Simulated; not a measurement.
Molecular dynamics on a 1×1×1 supercell (4 atoms) of AgInO2 (3R delafossite), relaxed with r2SCAN. Forces come from PBE: a Langevin thermostat at fixed volume, 300 K, steps of 1.5 fs. Spin polarisation is off, nuclei are classical, and the run is far too short for thermal averages. The structure comes from a prototype and may be hypothetical.

```yaml
crystal:
  lattice:
    - [1.6421551729, 0.9480987311, 6.3176708894]
    - [-1.6421551729, 0.9480987311, 6.3176708894]
    - [0.0, -1.8961974623, 6.3176708893]
  atoms:
    - { symbol: Ag, position: [0.0, 0.0, 0.0] }
    - { symbol: In, position: [0.5, 0.5, 0.5] }
    - { symbol: O, position: [0.1099778083, 0.1099778083, 0.1099778083] }
    - { symbol: O, position: [0.8900221917, 0.8900221917, 0.8900221917] }
kpoints:
  mp_grid: { grid: [4, 4, 4] }
hamiltonian:
  xc: pbe
scf:
  occupations: { method: fermi_dirac, width: 0.026 }
md:
  ensemble: nvt_langevin
  temperature: 300
  timestep: 1.5
  n_steps: 30
  initial_velocities: maxwell_boltzmann
  seed: 9922
```

Command: `dft run input.yaml --threads 4 --pin off --max-ram 3686MiB --backend cpu --events-out ev --progress --plain --runs-dir out`. It took 50 s on 4 threads of Arm Neoverse N1, on a shared host, load about 0.9 per core; peak host memory 0.45 GiB.

| step | t (fs) | T (K) | free energy F from step 0 (meV/atom) | kinetic energy (meV/atom) | largest force (eV/Å) |
| --- | --- | --- | --- | --- | --- |
| 0 | 0 | 225 | 0.0 | 29.1 | 0.19 |
| 1 | 1.5 | 194 | 0.7 | 25.1 | 0.36 |
| 2 | 3 | 185 | 2.0 | 23.9 | 0.53 |
| 3 | 4.5 | 185 | 3.9 | 23.9 | 0.69 |
| 4 | 6 | 166 | 6.2 | 21.5 | 0.84 |
| 5 | 7.5 | 146 | 8.6 | 18.8 | 0.98 |
| 6 | 9 | 161 | 11.1 | 20.9 | 1.09 |
| 7 | 10.5 | 183 | 13.7 | 23.6 | 1.19 |
| 8 | 12 | 144 | 15.8 | 18.6 | 1.25 |
| 9 | 13.5 | 120 | 17.3 | 15.5 | 1.27 |
| 10 | 15 | 85 | 17.9 | 10.9 | 1.25 |
| 11 | 16.5 | 124 | 17.8 | 16.1 | 1.19 |
| 12 | 18 | 155 | 17.5 | 20.1 | 1.11 |
| 13 | 19.5 | 140 | 17.3 | 18.1 | 1.01 |
| 14 | 21 | 138 | 17.1 | 17.8 | 0.94 |
| 15 | 22.5 | 169 | 16.5 | 21.8 | 0.89 |
| 16 | 24 | 165 | 15.9 | 21.3 | 0.84 |
| 17 | 25.5 | 172 | 15.0 | 22.3 | 0.79 |
| 18 | 27 | 158 | 14.0 | 20.5 | 0.75 |
| 19 | 28.5 | 163 | 13.4 | 21.1 | 0.73 |
| 20 | 30 | 166 | 13.2 | 21.5 | 0.72 |
| 21 | 31.5 | 211 | 12.9 | 27.2 | 0.73 |
| 22 | 33 | 247 | 12.8 | 32.0 | 0.75 |
| 23 | 34.5 | 269 | 12.9 | 34.7 | 0.80 |
| 24 | 36 | 314 | 13.4 | 40.6 | 0.87 |
| 25 | 37.5 | 263 | 14.7 | 34.0 | 0.95 |
| 26 | 39 | 295 | 16.4 | 38.2 | 1.03 |
| 27 | 40.5 | 242 | 18.1 | 31.2 | 1.10 |
| 28 | 42 | 277 | 19.5 | 35.8 | 1.15 |
| 29 | 43.5 | 261 | 20.6 | 33.8 | 1.19 |
| 30 | 45 | 255 | 21.6 | 33.0 | 1.23 |

The temperature starts at 225 K, is lowest at step 10 (85 K, 15 fs) and ends at 255 K. The atoms start on their lattice sites with kinetic energy alone, so much of it first passes into potential energy. The first value is 3/4 of the setting, since velocities are drawn without the motion of the centre of mass and T is counted over all atoms. By the last step the atoms have moved 0.07 Å in the root mean square, the drift of the whole cell taken out, 0.09 Å at most.

Positions (Å) and forces (eV/Å) at step 30:
```
Ag  -0.029   0.047   0.010     0.138  -0.109  -0.369
In   0.056  -0.018   9.532     0.091  -0.040  -1.223
O    0.067  -0.086   2.051    -0.113   0.345   0.642
O    0.061   0.010  16.842    -0.116  -0.196   0.950
```
